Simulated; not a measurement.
This InCl structure is the end of a relaxation. The cell was found from a structure generator's guess, not taken from experiment.

The calculation used an electronic-structure code, DFT PBE, scalar-relativistic, plane waves, PAW. Cutoff 420 eV, Γ-centred mesh, Gaussian smearing, no spin polarisation.

```xyz
4
Lattice="4.4683 0.0000 0.0000 -2.2341 3.8696 0.0000 0.0000 0.0000 7.7923" Properties=species:S:1:pos:R:3 pbc="T T T"
In    0.0000    0.0000    0.0000
In    0.0000    0.0000    3.8961
Cl    0.0000    2.5797    5.8442
Cl    2.2341    1.2899    1.9481
```

Formation energies are uncorrected and refer to the elements' standard structures at the same level (Cl₂ as a molecule).

(1) Find its symmetry and describe it.

(2) How far does it lie from the elements in energy?

(3) Is it a metal?

(4) From what recipe could a structure generator have reached it?

## Answers

(1) P6_3/mmc (No. 194), the nickel arsenide type. Conventional cell: a = 4.468 Å, c = 7.792 Å. In has 6 Cl at 3.23 Å; around Cl lie 6 In at 3.23 Å.

(2) −0.828 eV/atom. It lies below the elements, which doesn't yet make it stable against other compounds or structures.

(3) No, the gap on the 6×6×4 mesh is 1.20 eV.

(4) One such recipe: close-packed anion layers stacked AB, next cell at A, with sites between them filled layer by layer (P6_3/mmc, No. 194). Other recipes can lead to the same cell.

The last run used a 6×6×4 mesh (in the run's order of axes) for its 4-atom cell and Gaussian smearing of 0.02 eV. Kohn–Sham gaps at this level usually fall short of measured ones. A structure relaxed within its symmetry needn't be a true minimum.

Wall time of the runs with 4 atoms in the input, where recorded: PBE single point, 2 s; PBE cell relaxation (2 runs), 19 to 21 s each. They ran on one thread of Arm Neoverse V2. Launch command: `dft run input.yaml --threads 1 --pin off --max-ram 2048MiB --backend cpu --events-out ev --progress --plain --runs-dir out`. Each time covers all that its run computed. The hosts were shared with other jobs. The program was a development build.
